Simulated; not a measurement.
# ThSO in the PbFCl-type structure

Computed with an electronic-structure code (plane waves, PAW, 420 eV cutoff): PBE, scalar-relativistic, no spin polarisation, Γ-centred 6×6×4 mesh, 0.05 eV Gaussian smearing. The datasets are the program's generated set soft_2.

```yaml
crystal:
  lattice:
    - [3.97843, 0.00000, 0.00000]
    - [0.00000, 3.97843, 0.00000]
    - [0.00000, 0.00000, 6.78444]
  atoms:
    - { symbol: Th, position: [0.50000, 0.00000, 0.19989] }
    - { symbol: Th, position: [0.00000, 0.50000, 0.80011] }
    - { symbol: O, position: [0.00000, 0.00000, 0.00000] }
    - { symbol: O, position: [0.50000, 0.50000, 0.00000] }
    - { symbol: S, position: [0.50000, 0.00000, 0.63794] }
    - { symbol: S, position: [0.00000, 0.50000, 0.36206] }
```

The start was a prototype's sites filled with these elements; the Crystallography Open Database holds the compound in this structure.

The cell has space group P4/nmm (read at 0.01 Å). In it the stress is 0.00, 0.00, 0.03, 0.00, 0.00, 0.00 GPa and the largest force component 0.006 eV/Å. Each change below starts from this cell, without further relaxation. Stress is in GPa, positive in compression, in the order xx, yy, zz, yz, xz, xy; energies are counted from the cell above.

**Question.** What happens when atom 1 (Th) is moved by 0.02 Å along z?

**Answer.** The energy changes by 3.2 meV per cell, and the force on it along the shift is -0.317 eV/Å (−F/u = 15.86 eV/Å²). Stress: -0.22, -0.22, -0.28, 0.00, 0.00, 0.00. The gap on the mesh goes from 1.12 eV to 1.11 eV.
| atom | Fx (eV/Å) | Fy | Fz |
| --- | --- | --- | --- |
| Th1 | 0.000 | 0.000 | -0.317 |
| Th2 | 0.000 | 0.000 | 0.165 |
| O3 | 0.000 | 0.000 | 0.057 |
| O4 | 0.000 | 0.000 | 0.057 |
| S5 | 0.000 | 0.000 | 0.011 |
| S6 | 0.000 | 0.000 | 0.027 |

**Question.** One atom was moved along a Cartesian axis, and these forces appeared. Which atom, and about how far?
```
atom  Fx (eV/Å)      Fy      Fz
 Th1      0.000   0.152   0.039
 Th2      0.000   0.129   0.007
  O3      0.000   0.261  -0.009
  O4      0.000  -0.629  -0.041
  S5      0.000   0.059   0.009
  S6      0.000   0.029  -0.005
```

**Answer.** Atom 4 (O) is moved by 0.08 Å along y; the energy changes by 25.1 meV per cell.

**Question.** A single strain component, atoms carried along, gave the stress -1.83, -4.50, -2.05, 0.00, 0.00, 0.00. Which component, and about how large?

**Answer.** An engineering strain of 2 % in yy; the energy changes by 30.8 meV per cell.

**Question.** What stress follows from an engineering strain of -1 % in yy, atoms carried along?

**Answer.** 1.00, 2.51, 1.17, 0.00, 0.00, 0.00 GPa; the energy changes by 8.2 meV per cell. The gap on the mesh goes from 1.12 eV to 1.07 eV.
| atom | Fx (eV/Å) | Fy | Fz |
| --- | --- | --- | --- |
| Th1 | 0.000 | 0.000 | 0.079 |
| Th2 | 0.000 | 0.000 | -0.079 |
| O3 | 0.000 | 0.000 | -0.017 |
| O4 | 0.000 | 0.000 | 0.017 |
| S5 | 0.000 | 0.000 | -0.011 |
| S6 | 0.000 | 0.000 | 0.011 |
The change of the stress over the strain gives a clamped-atom stiffness of about 251 GPa for this component, a secant value that lies under the elastic constant in tension and over it in compression, by several per cent for each per cent of strain.
In a harmonic crystal the energy would rise by V(½Cε² − σ₀ε), with σ₀ the stress of the unstrained cell, = 8.4 meV, which matches.

**Question.** All atoms and the cell are disturbed at random:
```
CELL_PARAMETERS angstrom
3.97421 -0.00758 0.01417
-0.00758 3.92601 0.00849
0.02417 0.01448 6.74881
ATOMIC_POSITIONS crystal
Th 0.47843 0.00632 0.20338
Th 0.99549 0.48481 0.80429
O 0.02325 0.99726 0.99216
O 0.50625 0.51209 0.00049
S 0.50873 0.01339 0.63109
S 0.98784 0.48613 0.36859
```
Give the energy change, the stress and the forces.

**Answer.** 194.0 meV per cell; stress 3.28, 4.53, 3.98, -1.07, -0.10, 0.27 GPa. The gap on the mesh goes from 1.12 eV to 1.08 eV.
```
atom  Fx (eV/Å)      Fy      Fz
 Th1      0.612  -0.236   0.112
 Th2      0.344   0.647  -0.748
  O3     -0.770   0.051   0.490
  O4     -0.118  -0.434   0.251
  S5     -0.216  -0.374   0.365
  S6      0.149   0.346  -0.470
```

**Question.** All atoms and the cell are disturbed at random:
```
CELL_PARAMETERS angstrom
4.02722 0.00339 -0.00872
0.00339 3.95972 0.03345
-0.01487 0.05704 6.70836
ATOMIC_POSITIONS crystal
Th 0.53564 0.00617 0.21629
Th 0.04375 0.52080 0.80973
O 0.05226 0.02486 0.03816
O 0.40468 0.48208 0.02380
S 0.48806 0.97752 0.59252
S 0.97561 0.48857 0.31950
```
Give the energy change, the stress and the forces.

**Answer.** 3013.5 meV per cell; stress 8.66, 11.73, 13.53, -0.73, -0.87, 1.89 GPa. The gap on the mesh goes from 1.12 eV to 1.20 eV.
| atom | Fx (eV/Å) | Fy | Fz |
| --- | --- | --- | --- |
| Th1 | -0.524 | -0.643 | -2.160 |
| Th2 | -1.276 | -0.261 | -0.555 |
| O3 | -2.329 | -1.298 | -3.284 |
| O4 | 3.827 | 1.451 | -1.217 |
| S5 | -0.091 | 0.177 | 4.641 |
| S6 | 0.392 | 0.574 | 2.575 |

Semilocal functionals underestimate band gaps, commonly by a third or more. Scalar-relativistic only: spin–orbit splittings of the heavy atoms' levels are missing.

In both single-atom shifts the strongest reaction falls on the other atom of the same element, not on a bonded neighbour: moving Th1 pulls Th2 along with 0.165 eV/Å, while each O feels only 0.057. The cause is probably electrostatic. The shift repeats in every cell, so a whole charged sublattice moves and polarises the crystal. The resulting local field drives like-charged ions in the same direction and, when Th1 moves, opposes the pull of the stretched Th–O bonds and the push of the shortened Th–S bonds on the anions. Large dynamical charges, as expected for Th(IV) with empty d and f states mixing with anion p states, would strengthen this effect.

Compression along y pushes the two Th atoms away from the oxygen plane between them, which would relieve the shortened Th–O bonds. Internal relaxation would therefore make the crystal softer under this strain than the clamped value of 251 GPa. The restoring forces belong to zone-centre sublattice motion and don't establish dynamical stability at other wavevectors.

Cost: 7 timed runs behind this (PBE single point; inputs of 6 atoms) took 2.8 to 16 s of wall time each (median 4.8 s), on 4 threads of Arm Neoverse V2. Launch command: `dft run input.yaml --threads 4 --pin off --max-ram 8192MiB --backend cpu --events-out ev --progress --plain --runs-dir out`. The hosts were shared with other jobs. The program was a development build.
